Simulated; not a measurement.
The cell below belongs to a search over invented structures; it isn't taken from experiment.

Input and command of a plane-wave DFT calculation:

```yaml
crystal:
  lattice:
    - [3.3112176678, 0.0, 0.0]
    - [-1.6556088339, 2.8675986178, 0.0]
    - [0.0, 0.0, 14.2104873844]
  atoms:
    - { symbol: Re, position: [0.0, 0.0, 0.75] }
    - { symbol: Re, position: [0.0, 0.0, 0.25] }
    - { symbol: S, position: [0.3333333333, 0.6666666667, 0.3516384096] }
    - { symbol: S, position: [0.6666666667, 0.3333333333, 0.8516384096] }
    - { symbol: S, position: [0.3333333333, 0.6666666667, 0.1483615904] }
    - { symbol: S, position: [0.6666666667, 0.3333333333, 0.6483615904] }
basis:
  ecutwfc: 500
kpoints:
  mp_grid: { grid: [12, 12, 4] }
  band_path:
    path:
      - [[0.0, 0.0, 0.0], [0.5, 0.0, 0.0], [0.33333333, 0.33333333, 0.0], [0.0, 0.0, 0.0], [0.0, 0.0, 0.5], [0.5, 0.0, 0.5], [0.33333333, 0.33333333, 0.5], [0.0, 0.0, 0.5]]
      - [[0.5, 0.0, 0.5], [0.5, 0.0, 0.0]]
      - [[0.33333333, 0.33333333, 0.5], [0.33333333, 0.33333333, 0.0]]
    npoints: 14
hamiltonian:
  xc: r2scan
scf:
  occupations: { method: gaussian, width: 0.1 }
  n_extra_bands: 15
output:
  forces: true
  stress: true
  eigenvalues: true
  populations: true
  dos: { projected: true, de: 0.02, nscf_kmesh: { grid: [15, 15, 5] } }
  bader: true
  write_density: true
  write_potential: true
  elf: true
  volumetric_format: npy
```

```bash
dft run input.yaml --threads 1 --pin off --max-ram 2560MiB --backend cpu --events-out ev --progress --plain --runs-dir out
```

Processor: Arm Neoverse V1, 1 thread, on a host shared with other jobs.

Estimate time, memory and problem size.

About 2.4 min, peak memory 0.94 GiB. It solves 42 bands at 57 k points (after reduction by symmetry) with about 3375 plane waves, in 7 SCF iterations.
